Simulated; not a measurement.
The calculation used an electronic-structure code, DFT PBE, scalar-relativistic, plane waves, PAW. Cutoff 420 eV, Γ-centred meshes of about 0.25 Å⁻¹ or finer for metals and 0.3 Å⁻¹ for insulators (2π included), Gaussian smearing. No spin polarisation.

Relaxed structures of Ba3InBP2, with energies over the first row. Coordination counts B, Ba or In atoms around P (for each partner element, those within 1.25 times its shortest distance or 1.15 times the sum of covalent radii, where it is the nearest in units of that sum or under 1.3; a plus sign parts groups by distance over the sum of covalent radii).

```
#    form                     sites  V (Å³/atom)  coordination  ΔE (meV/atom)
1     R32  Ba 9e; In 3a; B 3b; P 6c         36.6         P 1+6              0
2  P6/mmm  Ba 3f; In 1a; B 1b; P 2d         37.1           P 6            276
```

A further structure, relaxed alike:

```xyz
7
Lattice="4.4924 2.5937 3.9934 -4.4924 2.5937 3.9934 0.0000 -5.1873 3.9934" Properties=species:S:1:pos:R:3 pbc="T T T"
Ba    0.0000   -2.5937    1.9967
Ba    2.2462    1.2968    1.9967
Ba   -2.2462    1.2968    1.9967
In    0.0000    0.0000    0.0000
B     0.0000    0.0000    5.9901
P     0.0000    0.0000    4.1916
P     0.0000    0.0000    7.7885
```

Task: Place it among the others.

Result: It falls between rows 1 and 2, 197 meV/atom above row 1, with space group R-3m (No. 166) and 39.9 Å³/atom. Counting B, Ba or In atoms around P, this cell has P 4 and row 1 has P 1+6. Ba has 2 In at 3.27 Å and 2 P at 3.40 Å; In has 6 Ba at 3.27 Å; B has 2 P at 1.80 Å; P has 1 B at 1.80 Å and 3 Ba at 3.40 Å.

With atoms moved at random, row 1 came back. Row 2 and the further cell had no clear such test and can be saddle points.

Wall time of the runs, where recorded: PBE cell relaxation (3 runs, 7 atoms), 52 s to 1.9 min each on one thread; PBE phonon run, 5.6 min on 3 threads. They ran on Intel Xeon 6975P-C (Granite Rapids). Launch command of the longest: `dft run input.yaml --threads 3 --pin off --max-ram 7680MiB --backend cpu --events-out ev --progress --plain --runs-dir out`. The times give a sense of scale, and aren't a controlled comparison. The hosts were shared, and the program was a development build.
